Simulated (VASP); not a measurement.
# ZnS (P6_3mc) in VASP: notebook

Runs on ZnS. Level: PBEsol. Tasks: relaxation of cell and atoms.

Everything below comes from runs of VASP 6.6.1. Logs are shortened: lines on timing, memory, paths and dates and some standing lists are left out, and cuts for length are marked.

### Step 1. The crystal as given

It takes space group P6_3mc (No. 186, hexagonal). The conventional cell has a = 3.821 Å, b = 3.821 Å, c = 6.202 Å, α = 90.00°, β = 90.00°, γ = 120.00°. Around Zn (site symmetry 3m) lie 4 S at 2.33 to 2.34 Å. S (site symmetry 3m) is surrounded by 4 Zn at 2.33 to 2.34 Å.

The cell was built by a generator and needn't be a form met in nature.

### Step 2. Relaxation of cell and atoms, PBEsol

INCAR

```
SYSTEM = ZnS
PREC = Accurate
ENCUT = 600
EDIFF = 1E-6
ISMEAR = 0
SIGMA = 0.03
LREAL = .FALSE.
LASPH = .TRUE.
NELM = 80
ALGO = Normal
ISIF = 3
LWAVE = .FALSE.
LCHARG = .FALSE.
GGA = PS
IBRION = 2
NSW = 90
EDIFFG = -0.01
```

KPOINTS

```
regular mesh
0
G
  9 9 5
  0 0 0
```

POSCAR

```
ZnS
1.0
    3.8206924600      0.0000000000      0.0000000000
   -1.9103462300      3.3088167300      0.0000000000
    0.0000000000      0.0000000000      6.2024108700
Zn S
2 2
Direct
    0.3333333300      0.6666666700      0.0000000000
    0.6666666700      0.3333333300      0.5000000000
    0.3333333300      0.6666666700      0.3750000000
    0.6666666700      0.3333333300      0.8750000000
```

Potentials or basis: VASP PAW PBE potentials, release 64 (Zn, S).

Launch:

```
cat potpaw_PBE.64/Zn/POTCAR potpaw_PBE.64/S/POTCAR > POTCAR
mpirun -np 1 vasp_std > vasp.out
```

OUTCAR:

```text
SYSTEM = ZnS
   PREC = Accurate
   ENCUT = 600
   EDIFF = 1E-6
   ISMEAR = 0
   LREAL = .FALSE.
   LASPH = .TRUE.
   NELM = 80
   ISIF = 3
   GGA = PS
   IBRION = 2
   NSW = 90
   EDIFFG = -0.01

 ion  position               nearest neighbor table
   1  0.333  0.667  0.000-   3 2.33   4 2.34   4 2.34   4 2.34
   2  0.667  0.333  0.500-   4 2.33   3 2.34   3 2.34   3 2.34
   3  0.333  0.667  0.375-   1 2.33   2 2.34   2 2.34   2 2.34
   4  0.667  0.333  0.875-   2 2.33   1 2.34   1 2.34   1 2.34

  LATTYP: Found a hexagonal cell.
 ALAT       =     3.8206924600
 C/A-ratio  =     1.6233734944

  Lattice vectors:

 A1 = (   3.8206924600,   0.0000000000,   0.0000000000)
 A2 = (  -1.9103462300,   3.3088167300,   0.0000000000)
 A3 = (   0.0000000000,   0.0000000000,   6.2024108700)

Analysis of symmetry for initial positions (statically):
=====================================================================
 Subroutine PRICEL returns:
 Original cell was already a primitive cell.

 Routine SETGRP: Setting up the symmetry group for a
 hexagonal supercell.

 Subroutine GETGRP returns: Found 12 space group operations
 (whereof  6 operations were pure point group operations)
 out of a pool of 24 trial point group operations.

The static configuration has the point symmetry C_3v.
 The point group associated with its full space group is C_6v.

Analysis of symmetry for dynamics (positions and initial velocities):
=====================================================================
 Subroutine PRICEL returns:
 Original cell was already a primitive cell.

 Routine SETGRP: Setting up the symmetry group for a
 hexagonal supercell.

 Subroutine GETGRP returns: Found 12 space group operations
 (whereof  6 operations were pure point group operations)
 out of a pool of 24 trial point group operations.

The dynamic configuration has the point symmetry C_3v.
 The point group associated with its full space group is C_6v.

 Subroutine INISYM returns: Found 12 space group operations
 (whereof  6 operations are pure point group operations),
 and found     1 'primitive' translations

----------------------------------------------------------------------------------------

                                     Primitive cell

  volume of cell :      78.4107

  direct lattice vectors                    reciprocal lattice vectors
     3.820692460  0.000000000  0.000000000     0.261732660  0.151111422  0.000000000
    -1.910346230  3.308816730  0.000000000     0.000000000  0.302222843  0.000000000
     0.000000000  0.000000000  6.202410870     0.000000000  0.000000000  0.161227629

  length of vectors
     3.820692460  3.820692460  6.202410870     0.302222843  0.302222843  0.161227629

  position of ions in fractional coordinates (direct lattice)
     0.333333330  0.666666670  0.000000000
     0.666666670  0.333333330  0.500000000
     0.333333330  0.666666670  0.375000000
     0.666666670  0.333333330  0.875000000

  ion indices of the primitive-cell ions
   primitive index   ion index
                 1           1
                 2           2
                 3           3
                 4           4

----------------------------------------------------------------------------------------

 KPOINTS: regular mesh

Automatic generation of k-mesh.
 Grid dimensions read from file:
 generate k-points for:    9    9    5

 Generating k-lattice:

  Cartesian coordinates                     Fractional coordinates (reciprocal lattice)
     0.029081407  0.016790158  0.000000000     0.111111111  0.000000000  0.000000000
     0.000000000  0.033580316  0.000000000     0.000000000  0.111111111  0.000000000
     0.000000000  0.000000000  0.032245526     0.000000000  0.000000000  0.200000000

  Length of vectors
     0.033580316  0.033580316  0.032245526

  Shift w.r.t. Gamma in fractional coordinates (k-lattice)
     0.000000000  0.000000000  0.000000000

 Subroutine IBZKPT returns following result:
 ===========================================

 Found     36 irreducible k-points:

 Following reciprocal coordinates:
            Coordinates               Weight
  0.000000  0.000000  0.000000      1.000000
  0.111111  0.000000  0.000000      6.000000
  0.222222  0.000000  0.000000      6.000000
  0.333333  0.000000  0.000000      6.000000
  0.444444  0.000000  0.000000      6.000000
  0.111111  0.111111  0.000000      6.000000
[... 16 lines left out ...]
  0.333333  0.222222  0.200000     24.000000
  0.333333  0.333333  0.200000      4.000000
 [... further k-points ...]
   k-points           NKPTS =     36   k-points in BZ     NKDIM =     36   number of bands    NBANDS=     22
   number of dos      NEDOS =    301   number of ions     NIONS =      4
   total plane-waves  NPLWV =  51200
   dimension x,y,z NGX =    32 NGY =   32 NGZ =   50
   dimension x,y,z NGXF=    64 NGYF=   64 NGZF=  100
   ions per type =               2   2
   NGX,Y,Z   is equivalent  to a cutoff of  13.92, 13.92, 13.40 a.u.
   NGXF,Y,Z  is equivalent  to a cutoff of  27.85, 27.85, 26.80 a.u.
 SYSTEM =  ZnS
   PREC   = accura    normal or accurate (medium, high low for compatibility)
   ISTART =      0    job   : 0-new  1-cont  2-samecut
   ICHARG =      2    charge: 1-file 2-atom 10-const
   ISPIN  =      1    spin polarized calculation?
   LNONCOLLINEAR =      F non collinear calculations
   LSORBIT =      F    spin-orbit coupling
   LASPH  =      T    aspherical Exc in radial PAW
   ENCUT  =  600.0 eV  44.10 Ry    6.64 a.u.   7.63  7.63 12.39*2*pi/ulx,y,z
   NELM   =     80;   NELMIN=  2; NELMDL= -5     # of ELM steps
   EDIFF  = 0.1E-05   stopping-criterion for ELM
   LREAL  =      F    real-space projection
   EDIFFG = -.1E-01   stopping-criterion for IOM
   NSW    =     90    number of steps for IOM
   IBRION =      2    ionic relax: 0-MD 1-quasi-New 2-CG
   NFREE  =      1    steps in history (QN), initial steepest desc. (CG)
   ISIF   =      3    stress and relaxation
   ISYM   =      2    0-nonsym 1-usesym 2-fastsym
   POTIM  = 0.5000    time-step for ionic-motion
   TEBEG  =    0.0;   TEEND  =   0.0 temperature during run
   PSTRESS=    0.0 pullay stress
   NELECT =      36.0000    total number of electrons
   NUPDOWN=      -1.0000    fix difference up-down
   EMIN   =  10.00;   EMAX   =-10.00  energy-range for DOS
   EFERMI =   0.00;   METHOD = LEGACY
   ISMEAR =     0;   SIGMA  =   0.03  broadening in eV -4-tet -1-fermi 0-gaus
   EFERMI_NEDOS =   21; number of points for ismear=-14 and -15
   IALGO  =     38    algorithm
   IMIX   =      4    mixing-type and parameters
     AMIX     =   0.40;   BMIX     =  1.00
     AMIX_MAG =   1.60;   BMIX_MAG =  1.00
  volume/ion in A,a.u.               =      19.60       132.29
  Fermi-wavevector in a.u.,A,eV,Ry     =   1.262943  2.386617 21.701647  1.595026
  Thomas-Fermi vector in A             =   2.396326
   LORBIT       =      0    0 simple, 1 ext, 2 COOP (PROOUT), +10 PAW based schemes
   GGA     = PS    functional components
   LHFCALC =     F    Hartree Fock is set to
   AEXX    =    0.0000 exact exchange contribution
   IVDW    =     0    specifies the selected vdW correction
   LEPSILON=     F    determine dielectric tensor
   LRPA    =     F    only Hartree local field effects (RPA)
 conjugate gradient relaxation of ions
 non-spin polarized calculation
 Gauss-broadening in eV      SIGMA  =   0.03
  energy-cutoff  :      600.00
  volume of cell :       78.41
 maximum number of plane-waves:      2647
 NGX is ok and might be reduce to    32
   NGX = 15   NGY = 15   NGZ = 25

--------------------------------------- Ionic step        1  -------------------------------------------

 number of electron      36.0000008 magnetization

 Free energy of the ion-electron system (eV)
  ---------------------------------------------------
  ext. energy  EPLUGINS =         0.00000000
  ---------------------------------------------------
  free energy    TOTEN  =       -15.16057404 eV

  energy without entropy =      -15.16057404  energy(sigma->0) =      -15.16057404

------------------------ aborting loop because EDIFF is reached ----------------------------------------

  FORCE on cell =-STRESS in cart. coord.  units (eV):
  Direction    XX          YY          ZZ          XY          YZ          ZX
  --------------------------------------------------------------------------------------
  -------------------------------------------------------------------------------------
  Total       -0.8468669     -0.8468669     -0.1907763      0.0000000      0.0000000      0.0000000
  in kB      -17.3041550    -17.3041550     -3.8981594      0.0000000      0.0000000      0.0000000
  external PRESSURE =     -12.8354898 kB  Pullay stress =       0.0000000 kB
[... 95 lines left out ...]
  FREE ENERGIE OF THE ION-ELECTRON SYSTEM (eV)
  ---------------------------------------------------
  free  energy   TOTEN  =       -15.1675764320 eV

  energy  without entropy=      -15.1675764320  energy(sigma->0) =      -15.16757643

[... ionic steps 4 to 8 ...]

--------------------------------------- Ionic step        9  -------------------------------------------

 number of electron      36.0000015 magnetization

------------------------ aborting loop because EDIFF is reached ----------------------------------------

  FORCE on cell =-STRESS in cart. coord.  units (eV):
  Direction    XX          YY          ZZ          XY          YZ          ZX
  --------------------------------------------------------------------------------------
  -------------------------------------------------------------------------------------
  Total       -0.0638833     -0.0638833     -0.0844587      0.0000000      0.0000000      0.0000000
  in kB       -1.3257283     -1.3257283     -1.7527167      0.0000000      0.0000000      0.0000000
  external PRESSURE =      -1.4680578 kB  Pullay stress =       0.0000000 kB
[... 61 lines left out ...]
  energy  without entropy=      -15.1679838902  energy(sigma->0) =      -15.16798389

--------------------------------------- Ionic step       11  -------------------------------------------

 number of electron      36.0000014 magnetization

 Free energy of the ion-electron system (eV)
  ---------------------------------------------------
  ext. energy  EPLUGINS =         0.00000000
  ---------------------------------------------------
  free energy    TOTEN  =       -15.16802030 eV

  energy without entropy =      -15.16802030  energy(sigma->0) =      -15.16802030

 E-fermi :   2.3897     XC(G=0):  -9.9535

 val. band max:        2.2567252929   @ k =   0.0000   0.0000   0.0000
 cond. band min:       4.4088776274   @ k =   0.0000   0.0000   0.0000
 fundamental gap:      2.1521523345
 Fermi energy:         2.3897312787

 k-point     1 :       0.0000    0.0000    0.0000
  band No.  band energies     occupation
      1     -11.0943      2.00000
      2     -10.1008      2.00000
      3      -4.2229      2.00000
      4      -4.2057      2.00000
      5      -4.2057      2.00000
      6      -4.1202      2.00000
[... 574 lines left out ...]
      6      -3.8928      2.00000
[... 14 lines left out ...]
     21       7.6680      0.00000
     22       9.7853      0.00000

 [... further k-points ...]

------------------------ aborting loop because EDIFF is reached ----------------------------------------

  FORCE on cell =-STRESS in cart. coord.  units (eV):
  Direction    XX          YY          ZZ          XY          YZ          ZX
  --------------------------------------------------------------------------------------
  -------------------------------------------------------------------------------------
  Total       -0.0074910     -0.0074910      0.0274264      0.0000000      0.0000000      0.0000000
  in kB       -0.1557277     -0.1557277      0.5701593      0.0000000      0.0000000      0.0000000
  external PRESSURE =       0.0862346 kB  Pullay stress =       0.0000000 kB
[... 19 lines left out ...]
  FREE ENERGIE OF THE ION-ELECTRON SYSTEM (eV)
  ---------------------------------------------------
  free  energy   TOTEN  =       -15.1680203028 eV

  energy  without entropy=      -15.1680203028  energy(sigma->0) =      -15.16802030

 reached required accuracy - stopping structural energy minimisation
```

It took 2.2 min on 1 thread of Intel Xeon 6975P-C (Granite Rapids), shared host; peak memory 0.26 GiB.

Results:

```
Free energy                            : -15.1680 eV
Relaxed volume                         : 19.27 Å³/atom
Relaxed cell                           : a = 3.785 Å, b = 3.785 Å, c = 6.211 Å, α = 90.00°, β = 90.00°, γ = 120.00°
Space group after relaxing (to 0.05 Å) : P6_3mc (No. 186)
Energy gained by relaxing              : 1.9 meV/atom
Ionic steps                            : 11
Pressure after relaxing                : 0.0 GPa
Largest force after relaxing           : 0.005 eV/Å
Band gap on the k mesh                 : 2.15 eV, direct
```

Forces on the atoms (eV/Å):
```
Zn   0.000  0.000 -0.005
Zn   0.000  0.000 -0.005
S    0.000  0.000  0.005
S    0.000  0.000  0.005
```

The path:
| step | energy change (eV) | largest force (eV/Å) | pressure (GPa) | volume (Å³) |
| --- | --- | --- | --- | --- |
| 1 | 0.0000 | 0.0451 | -1.28 | 78.41 |
| 2 | -0.0064 | 0.0373 | 0.58 | 76.64 |
| 3 | -0.0070 | 0.0164 | -0.07 | 77.06 |
| 4 | -0.0070 | 0.0206 | 0.10 | 76.98 |
| 5 | -0.0070 | 0.0192 | 0.08 | 77.00 |
| 6 | -0.0070 | 0.0179 | 0.06 | 77.03 |
| 7 | -0.0072 | 0.0226 | 0.07 | 77.09 |
| 8 | -0.0073 | 0.0278 | 0.01 | 77.15 |
| 9 | -0.0074 | 0.0041 | -0.15 | 77.20 |
| 10 | -0.0074 | 0.0065 | -0.09 | 77.20 |
| 11 | -0.0074 | 0.0047 | 0.01 | 77.07 |

Final structure:
```xyz
4
Lattice="3.7853 0.0000 0.0000 -1.8926 3.2781 0.0000 0.0000 0.0000 6.2110" Properties=species:S:1:pos:R:3 pbc="T T T"
Zn    0.0000    2.1854    0.0028
Zn    1.8926    1.0927    3.1083
S     0.0000    2.1854    2.3263
S     1.8926    1.0927    5.4318
```

Levels at points of the mesh, in eV from the valence-band top:
| k point | band 15 | band 16 | band 17 | band 18 | band 19 | band 20 | band 21 | band 22 |
| --- | --- | --- | --- | --- | --- | --- | --- | --- |
| (0.00, 0.00, 0.00) | -0.94 | -0.09 | 0.00 | 0.00 | 2.15 | 3.02 | 6.21 | 6.21 |

Caveat: the PAW data sets were made with another functional, which shifts forces and pressure a little. Expect the measured gap to be larger: semilocal functionals such as PBEsol lack the derivative discontinuity.

### Step 3. Relaxation of cell and atoms, PBEsol

This run uses another cell than the first one, of 19.27 Å³/atom, 0.983 times its volume.

Changes to INCAR since step 2:

```diff
@@ -3,3 +3,3 @@
 ENCUT = 600
-EDIFF = 1E-6
+EDIFF = 1E-7
 ISMEAR = 0
@@ -16,2 +16,2 @@
 NSW = 90
-EDIFFG = -0.01
+EDIFFG = -0.005
```

KPOINTS is that of step 2.

POSCAR

```
ZnS                                     
1.0
    3.7852664413     -0.0000000000      0.0000000000
   -1.8926332206      3.2781368978     -0.0000000000
    0.0000000000     -0.0000000000      6.2109768232
  Zn              S             
     2     2
Direct
     0.3333333300000021    0.6666666699999979    0.0004459166096637
     0.6666666699999979    0.3333333300000021    0.5004459166096635
     0.3333333300000021    0.6666666699999979    0.3745540833903364
     0.6666666699999979    0.3333333300000021    0.8745540833903362
```

Potentials or basis: VASP PAW PBE potentials, release 64 (Zn, S).

Launch:

```
cat potpaw_PBE.64/Zn/POTCAR potpaw_PBE.64/S/POTCAR > POTCAR
mpirun -np 1 vasp_std > vasp.out
```

Run time: 43 s. Hardware: 1 thread of Intel Xeon 6975P-C (Granite Rapids), shared host; peak memory 0.24 GiB.

The run converged. Its results:

```
Free energy                            : -15.1678 eV
Relaxed volume                         : 19.27 Å³/atom
Relaxed cell                           : a = 3.785 Å, b = 3.785 Å, c = 6.213 Å, α = 90.00°, β = 90.00°, γ = 120.00°
Space group after relaxing (to 0.05 Å) : P6_3mc (No. 186)
Energy gained by relaxing              : 0.0 meV/atom
Ionic steps                            : 2
Pressure after relaxing                : 0.0 GPa
Band gap on the k mesh                 : 2.15 eV, direct
```

Final structure:
```
Zn S
1.0
     3.78499    0.00000    0.00000
    -1.89250    3.27790    0.00000
     0.00000    0.00000    6.21287
Zn S
2 2
Direct
  0.33333 0.66667 0.00041
  0.66667 0.33333 0.50041
  0.33333 0.66667 0.37459
  0.66667 0.33333 0.87459
```

Levels at points of the mesh, in eV from the valence-band top:
```csv
k point,band 15,band 16,band 17,band 18,band 19,band 20,band 21,band 22
"(0.00, 0.00, 0.00)",-0.93,-0.09,0.00,0.00,2.15,3.02,6.21,6.21
```

Caveat: the PAW data sets were made with another functional, which shifts forces and pressure a little. A hybrid or GW would open this gap; PBEsol tends to underestimate it.
